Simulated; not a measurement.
# CrB-type YSi

The computed numbers are results of PBEsol, scalar-relativistic (no spin polarisation) in a plane-wave PAW code at 420 eV, Γ-centred 8×8×8 mesh, 0.05 eV Gaussian smearing; PAW files: the program's generated set soft_2.

```
Y Si
1.0
     2.11677   -5.23438    0.00000
     2.11677    5.23438    0.00000
     0.00000    0.00000    3.80005
Y Si
2 2
Direct
  0.85926 0.14074 0.25000
  0.14074 0.85926 0.75000
  0.57599 0.42401 0.25000
  0.42401 0.57599 0.75000
```

The cell came from substitution into a structure type; whether the compound takes it is for experiment to say.

The cell above was scaled in volume, and shape and atoms were relaxed at each volume within its symmetry. Energies are counted from the cell above.

Cell and atoms are those of this level's equilibrium.

```csv
V (Å³/atom),ΔE (meV/atom),P from the stress (GPa)
20.210,10.90,4.28
20.631,2.65,2.04
21.052,0.00,0.01
21.473,2.40,-1.81
21.894,9.36,-3.45
```

Task: Do the energies and the pressures agree? Compare −ΔE/ΔV between neighbouring points (1 meV/Å³ = 0.1602 GPa) with the mean of their pressures.

Result: 
| interval (Å³/atom) | −ΔE/ΔV (GPa) | mean P (GPa) |
| --- | --- | --- |
| 20.21 to 20.63 | 3.1 | 3.2 |
| 20.63 to 21.05 | 1.0 | 1.0 |
| 21.05 to 21.47 | -0.9 | -0.9 |
| 21.47 to 21.89 | -2.6 | -2.6 |
They differ by 0.02 GPa at most.

Task: What do the two routes give for V0, B0 and B0′?

Result: A third-order Birch–Murnaghan fit of the energies: V0 = 21.06 Å³/atom, B0 = 96 GPa, B0′ = 4.2. A polynomial of P in ln V, with B = −dP/d ln V at P = 0: V0 = 21.06 Å³/atom, B0 = 96 GPa, B0′ = 4.2.

B0·V0 = 95.9 GPa × 21.06 Å³ = 12.61 eV/atom sets the scale: near the minimum ΔE ≈ ½ B0 V0 x², with x = V/V0 − 1, and a pressure of 1.0 GPa squeezes the volume by about 1 %. At the ends of the curve: x = −4.0 % predicts 10.2 meV/atom and the run gives 10.9; x = +4.0 % predicts 10.0 meV/atom and the run gives 9.4. The lopsidedness is anharmonic: atoms resist being pushed together more than being pulled apart. The run is a metal.

Wall times with 4 atoms in the input, where recorded: PBEsol fixed-volume relaxation (4 runs), 19 to 25 s each; PBEsol single point, 23 s. They ran on 4 threads (processor not recorded). Launch command: `dft run input.yaml --threads 4 --pin off --max-ram 4096MiB --backend cpu --events-out ev --progress --plain --runs-dir out`. This isn't a like-for-like benchmark. The program was a development build.
